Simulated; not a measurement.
Two states of GdBPd₃

```
Gd Pd B
1.0
     4.11035    0.04183    0.06320
     0.04183    4.27745    0.00593
     0.06320    0.00593    4.14143
Gd Pd B
1 3 1
Cartesian
  0.0694 0.1526 4.0029
  0.0577 2.2139 2.1332
  2.0733 4.2581 2.1056
  2.1657 2.0591 4.1244
  2.1776 2.2074 2.1029
```

Method: PBE; PAW, plane waves to 420 eV, 5×4×4 (shifted by 0, 0, 0.5 steps) mesh, fermi-dirac occupations (width 0.1 eV), atoms fixed.

State A: no moments (no spin polarisation). State B: Gd1 up (collinear spin).

Q: Compare the two self-consistent states.

A: State B is lower by 1511.9 meV an atom at zero smearing; in free energy at this smearing B lies -1431.3 meV an atom from A.

```csv
state,free energy (meV/atom),largest moment in a small sphere (μB),net moment (μB/cell),gap on mesh (eV),pressure (GPa),largest force (eV/Å)
A,1431.3,0.00,0.00,metal,21.7,1.56
B,0.0,6.88,7.07,metal,23.2,1.68
```

Origin: a strained cell with displaced atoms, so it need not be a known compound. Caveats: the k mesh is coarse if the cell is a metal; atoms or cell far from equilibrium; f shells without a U or exact exchange are poorly placed; open f shell without moments.

Of two timed runs behind this (inputs of 5 atoms), the shorter took 10 s of wall time and the longer 16 s, on one thread (processor not recorded). The program was a development build.
